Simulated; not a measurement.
# LaAs (CsCl type): other levels of theory at one geometry

The task here is to estimate one member of a computed series from the others.

Computed with an electronic-structure code (DFT at several levels, plane waves, PAW, unless a step's input says otherwise).

1 further run of the same task is left out (it didn't finish).

### The system as given

Symmetry: Pm-3m, No. 221, cubic system. The conventional cell has a = 3.745 Å, b = 3.745 Å, c = 3.745 Å, α = 90.00°, β = 90.00°, γ = 90.00°. La (site symmetry m-3m) has 8 As at 3.24 Å as nearest neighbours. As (site symmetry m-3m) has 8 La at 3.24 Å as nearest neighbours.

Structure file:

```cif
data_structure
_symmetry_space_group_name_H-M 'Pm-3m'
_symmetry_Int_Tables_number 221
_cell_length_a 3.7450
_cell_length_b 3.7450
_cell_length_c 3.7450
_cell_angle_alpha 90.000
_cell_angle_beta 90.000
_cell_angle_gamma 90.000
_cell_volume 52.52
loop_
_atom_site_label
_atom_site_type_symbol
_atom_site_symmetry_multiplicity
_atom_site_Wyckoff_symbol
_atom_site_fract_x
_atom_site_fract_y
_atom_site_fract_z
_atom_site_occupancy
La1 La 1 a 0.00000 0.00000 0.00000 1
As1 As 1 b 0.50000 0.50000 0.50000 1
```

An earlier run at PBE left this cell at 26.262 Å³/atom and -0.05 GPa (10×10×10 mesh), no gap.

Levels to run: PBE+SOC; r²SCAN; PBEsol; LDA. Hardware: 2 threads of Arm Neoverse V2, shared host.

The first run:

input.yaml

```yaml
crystal:
  lattice:
    - [3.7449963257, 0.0, 0.0]
    - [0.0, 3.7449963257, 0.0]
    - [0.0, 0.0, 3.7449963257]
  atoms:
    - { symbol: La, position: [0.0, 0.0, 0.0] }
    - { symbol: As, position: [0.5, 0.5, 0.5] }
basis:
  ecutwfc: 420
  ecutrho_ratio: 4
kpoints:
  mp_grid: { grid: [10, 10, 10] }
hamiltonian:
  xc: pbe
scf:
  occupations: { method: gaussian, width: 0.05 }
output:
  forces: true
  stress: true
  eigenvalues: true
  populations: true
  hubbard: { sites: [{ species: La, l: f }] }
  dos: { projected: true, de: 0.02 }
  write_density: true
  write_potential: true
  elf: true
  volumetric_format: npy
magnetization:
  noncollinear: true
  spin_orbit: true
```

On the command line:

```bash
$ dft run input.yaml --threads 2 --pin off --max-ram 2662MiB --backend cpu --events-out ev --progress --plain --runs-dir out
```

Steps of the session up to this table: PBE+SOC; r²SCAN; PBEsol; LDA.

One table of the session follows, with a row left open; its other results are not shown here.

| level | pressure (GPa) |
| --- | --- |
| PBE | 0.0 |
| LDA | -4.9 |
| PBEsol | -3.2 |
| PBE+SOC | 0.0 |
| r²SCAN | ? |

**Question.** Estimate the row for r²SCAN.

**Answer.** pressure (GPa): -0.1. In the column «pressure (GPa)» it lies between PBEsol (-3.2) and PBE (0.0).

The pressure runs from -4.9 GPa (LDA) to 0.0 GPa (PBE+SOC); a negative pressure means that level wants a smaller cell, a positive one a larger cell. Total energies of different levels have different zeros and can't be compared.

Wall time of the runs with 2 atoms in the input: LDA single point, 1.9 s; PBEsol single point, 1.9 s; r2SCAN single point, 4.7 s; PBE single point, 8.8 s; PBE single point with spin-orbit coupling, 14 s. They ran on 2 threads of Arm Neoverse V2. This isn't a like-for-like benchmark. The machines were shared, so the times are rough. The program was a development build.
